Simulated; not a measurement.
## Two states of EuI₃

```
CELL_PARAMETERS angstrom
7.95815 -0.05408 -0.04000
-4.02591 6.51326 0.10881
-4.03187 2.28445 6.87565
ATOMIC_POSITIONS crystal
I 0.05415 0.54535 0.26542
I 0.39631 0.22648 0.24337
I 0.76272 0.94319 0.24110
I 0.94583 0.43860 0.73635
I 0.59658 0.73931 0.76481
I 0.23452 0.07275 0.75424
Eu 0.17786 0.85975 0.49926
Eu 0.82924 0.15205 0.52342
```

Level: PBE; 420 eV; 3×3×3 (shifted by 0.5, 0.5, 0.5 steps) mesh; gaussian occupations (width 0.164 eV); the program, fixed geometry. The cell carries a charge of -2 e on a uniform background.

State A: Eu7 up, Eu8 down (collinear spin). State B: Eu7 up, Eu8 up (collinear spin).

Task: Which state is lower, and how do they differ?

Result: State B is lower by 2.2 meV an atom at zero smearing.

```csv
state,free energy (meV/atom),largest moment in a small sphere (μB),net moment (μB/cell),gap on mesh (eV),pressure (GPa),largest force (eV/Å)
A,2.2,6.81,0.00,1.03,n/a,1.89
B,0.0,6.81,14.00,0.84,n/a,1.89
```

Origin: a cell with some sites substituted, so it need not be a known compound. Caveats: an odd or shifted mesh can miss the band edges, so this level's true gap may be smaller; no spin-orbit coupling, which can shift this gap by tenths of an eV; atoms or cell far from equilibrium; charged cell with a uniform background; wide smearing; f shells without a U or exact exchange are poorly placed.

Of two timed runs behind this (inputs of 8 atoms), the shorter took 2 min of wall time and the longer 2.1 min, on 2 threads (processor not recorded). Launch command: `dft run input.yaml --threads 2 --pin off --max-ram 5120MiB --backend cpu --events-out ev --progress --plain --runs-dir out`. The program was a development build.
